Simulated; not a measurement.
Structure optimisation: tungsten, diamond

Method: DFT, PBE, plane waves (420 eV) with PAW, scalar-relativistic.

k-point mesh 10×10×10, Fermi-Dirac smearing 0.1 eV, no spin polarisation. Cell and atoms relax.

Starting structure:

```
W
1.0
     0.00000    2.77607    2.77607
     2.77607    0.00000    2.77607
     2.77607    2.77607    0.00000
W
2
Direct
  0.12500 0.12500 0.12500
  0.87500 0.87500 0.87500
```

What cell does the relaxation end in?

Fd-3m with a = 5.832 Å; 24.80 Å³ per atom against 21.39 at the start (15.9 %).

How much energy does the relaxation gain?

220.1 meV per atom.

Path of the relaxation (the plane waves are chosen anew near the end, which can shift the energy a little):

| step | E − E(final) (meV/atom) | V (Å³/atom) | P (GPa) | max force (eV/Å) |
| --- | --- | --- | --- | --- |
| 0 | 220.11 | 21.394 | 23.35 | 0.000 |
| 1 | 1.00 | 24.678 | 0.58 | 0.000 |
| 2 | 0.82 | 24.774 | 0.11 | 0.000 |
| 3 | 0.82 | 24.796 | 0.00 | 0.000 |
| 4 | 0.00 | 24.796 | -0.02 | 0.000 |

The PBE relaxation behind this (2 atoms in its input) took 14 s of wall time on one thread of Intel Xeon Platinum 8259CL (Skylake/Cascade Lake). The host was shared with other jobs. The program was a development build.
